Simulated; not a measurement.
**Calculated with an electronic-structure code: SrTe, relaxation**

Input:

```yaml
crystal:
  lattice:
    - [0.0, 3.276302, 3.276302]
    - [3.276302, 0.0, 3.276302]
    - [3.276302, 3.276302, 0.0]
  atoms:
    - { symbol: Sr, position: [0.0, 0.0, 0.0] }
    - { symbol: Te, position: [0.5, 0.5, 0.5] }
  symmetry: { tolerance: 0.0003 }
kpoints:
  mp_grid: { grid: [8, 8, 8], shift: [0, 0, 0] }
magnetization:
  spin_polarized: false
scf:
  occupations: { method: cold, width: 0.0102 }
  lower_state_search: "off"
hamiltonian:
  pseudopotentials: { kind: paw }
  xc: lda
basis:
  ecutwfc: 420
  fft_grid_basis: typed
relax:
  max_steps: 80
  cell: { p_target: 0.0 }
  f_tol: 0.03
output:
  forces: true
  stress: true
  eigenvalues: true
  bader: true
  populations: true
  elf: true
  write_potential: true
  volumetric_format: npy
  dos:
    e_range: [-12, 8]
    de: 0.05
    projected: { site_lists: { Sr: [Sr], Te: [Te] } }
  write_density: true
checkpoint:
  read: saved_state
```

Launch command:

```bash
dft run input.yaml --threads 2 --pin off --max-ram 2560MiB --backend cpu --events-out ev --progress --plain --runs-dir out
```

Origin of the cell: a known structure type with other elements, at an estimated volume, so it need not be a known compound.

The saved state is a converged single point of the same cell.

Steps («new basis» is an SCF on plane waves selected anew at the same cell):

```json
{"step": "1", "ΔF (meV/atom)": "0.0", "max force component (eV/Å)": "0.000", "P (GPa)": "-0.47", "volume (Å³)": "70.34", "SCF iterations": "4", "step was": "accepted"}
{"step": "2", "ΔF (meV/atom)": "-0.7", "max force component (eV/Å)": "0.000", "P (GPa)": "0.08", "volume (Å³)": "69.34", "SCF iterations": "4", "step was": "accepted"}
{"step": "3", "ΔF (meV/atom)": "-0.7", "max force component (eV/Å)": "0.000", "P (GPa)": "0.00", "volume (Å³)": "69.48", "SCF iterations": "4", "step was": "accepted"}
{"step": "4", "ΔF (meV/atom)": "-0.6", "max force component (eV/Å)": "0.000", "P (GPa)": "0.00", "volume (Å³)": "69.48", "SCF iterations": "5", "step was": "new basis"}
```

Step 1, with forces in eV/Å:

```xyz
2
Lattice="0.000 3.276 3.276 3.276 0.000 3.276 3.276 3.276 0.000" Properties=species:S:1:pos:R:3:forces:R:3 pbc="T T T" step=1
Sr    0.000    0.000    0.000    0.000    0.000    0.000
Te    3.276    3.276    3.276    0.000    0.000    0.000
```

Step 4, with forces in eV/Å:

```xyz
2
Lattice="0.000 3.263 3.263 3.263 0.000 3.263 3.263 3.263 0.000" Properties=species:S:1:pos:R:3:forces:R:3 pbc="T T T" step=4
Sr    0.000    0.000    0.000    0.000    0.000    0.000
Te    3.263    3.263    3.263    0.000    0.000    0.000
```

* Free energy lowered by: 0.6 meV/atom
* Volume change: -1.21 %
* Final pressure: 0.00 GPa
* Relaxation steps listed: 4
* Formation energy (elements under the same functional, gases as molecules, uncorrected): -1.786 eV/atom

Caveats: no spin-orbit coupling, though heavy elements are present; the relaxation held the start's symmetry, so the end may be a saddle point.

Time: 14 s on 2 threads of Arm Neoverse N1 (shared host), peak memory 0.34 GiB, from a saved density.
